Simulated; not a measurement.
# MgCdTe2: the band gap up the ladder of functionals

The task here is to estimate one member of a computed series from the others.

Code: an electronic-structure code. PAW datasets, plane waves. The cell comes from a prototype generator: it can be a known phase or a hypothetical one. Spin polarisation is off.

## The cell

The cell was relaxed beforehand with r2SCAN.

The symmetry is P3m1 (No. 156, trigonal); conventional cell a = 4.607 Å, c = 7.519 Å, 34.55 Å³ an atom. Around Mg lie 4 Te at 2.80–2.81 Å; around Cd lie 4 Te at 2.84 Å; around Te lie 1 Mg at 2.81 Å and 3 Cd at 2.84 Å; around Te lie 3 Mg at 2.80 Å and 1 Cd at 2.84 Å.

As a file:

```cif
data_structure
_symmetry_space_group_name_H-M 'P3m1'
_symmetry_Int_Tables_number 156
_cell_length_a 4.6070
_cell_length_b 4.6070
_cell_length_c 7.5190
_cell_angle_alpha 90.000
_cell_angle_beta 90.000
_cell_angle_gamma 120.000
_cell_volume 138.20
loop_
_atom_site_label
_atom_site_type_symbol
_atom_site_symmetry_multiplicity
_atom_site_Wyckoff_symbol
_atom_site_fract_x
_atom_site_fract_y
_atom_site_fract_z
_atom_site_occupancy
Mg1 Mg 1 b 0.33333 0.66667 0.99734 1
Cd1 Cd 1 c 0.66667 0.33333 0.50200 1
Te1 Te 1 b 0.33333 0.66667 0.37075 1
Te2 Te 1 c 0.66667 0.33333 0.87991 1
```

Set-up of the first run:

input.yaml reads:

```yaml
crystal:
  lattice:
    - [4.6069535273, 0.0, 0.0]
    - [-2.3034767636, 3.9897387887, 0.0]
    - [0.0, 0.0, 7.5189849013]
  atoms:
    - { symbol: Mg, position: [0.3333333333, 0.6666666667, -0.0026579655] }
    - { symbol: Cd, position: [0.6666666667, 0.3333333333, 0.5019951242] }
    - { symbol: Te, position: [0.3333333333, 0.6666666667, 0.3707505899] }
    - { symbol: Te, position: [0.6666666667, 0.3333333333, 0.8799122514] }
kpoints:
  mp_grid: { grid: [6, 6, 4] }
  band_path:
    path:
      - [[0.0, 0.0, 0.0], [0.5, 3.870819586066e-17, 3.744032154388e-34], [0.3333333333333, 0.3333333333333, 7.488064308775e-34], [0.0, 0.0, 0.0], [0.0, -1.745558881134e-52, 0.5], [0.5, 3.870819586066e-17, 0.5], [0.3333333333333, 0.3333333333333, 0.5], [0.0, -1.745558881134e-52, 0.5]]
      - [[0.5, 3.870819586066e-17, 0.5], [0.5, 3.870819586066e-17, 3.744032154388e-34]]
      - [[0.3333333333333, 0.3333333333333, 0.5], [0.3333333333333, 0.3333333333333, 7.488064308775e-34]]
    npoints: 10
hamiltonian:
  xc: pbe
scf:
  occupations: { method: fermi_dirac, width: 0.02 }
  n_extra_bands: 5
output:
  forces: true
  stress: true
  eigenvalues: true
```

The run is started by

```bash
> dft run input.yaml --threads 2 --pin off --max-ram 2211MiB --backend cpu --events-out ev --progress --plain --runs-dir out
```

Among the steps run: PBE band path; r2SCAN at the same geometry; Single point with HSE06; Single point with PBE+SOC; Quasiparticle levels, G0W0@PBE; PBE0 at the same geometry.

One of the session's tables, all rows but one given; the rest of the session is left out.

```
                     level  gap (eV)
                       PBE      1.32
                    r2SCAN      1.84
                     HSE06         ?
                   PBE+SOC      1.06
G0W0@PBE (412 empty bands)      2.18
                      PBE0      2.79
```

Q: Estimate the row for HSE06 from the others.

As computed: gap (eV): 2.17. In the column «gap (eV)» it lies between r2SCAN (1.84) and G0W0@PBE (412 empty bands) (2.18).

Meshes: PBE 6×6×4, r2SCAN 6×6×4, HSE06 6×6×2, PBE+SOC 6×6×4, PBE0 6×6×2

What this shows: The gap runs from 1.06 eV (PBE+SOC) to 2.79 eV (PBE0). Against G0W0@PBE, PBE is short by 0.86 eV, at 61 % of it, and r2SCAN 85 %. PBE0 lies 0.62 eV above HSE06, which differs from it by screening the long-range exchange. The G0W0 figures hold for the stated bands, cutoff and mesh and aren't extrapolated.

To keep in mind: Warnings in the runs' records: stress exchange threshold loose, stress scf threshold loose.

Timing: 6 timed runs behind this (inputs of 4 atoms) needed 27 s to 24 min of wall time each (median 3.2 min), on 2 threads of Intel Xeon at 2.5 GHz (Skylake/Cascade Lake). Among them: r2SCAN single point, 27 s; PBE band structure, 28 s; PBE0 single point, 5.3 min; HSE06 single point, 7.1 min. Each time covers all that its run computed. The hosts were shared, so the times are rough. The program was a development build.
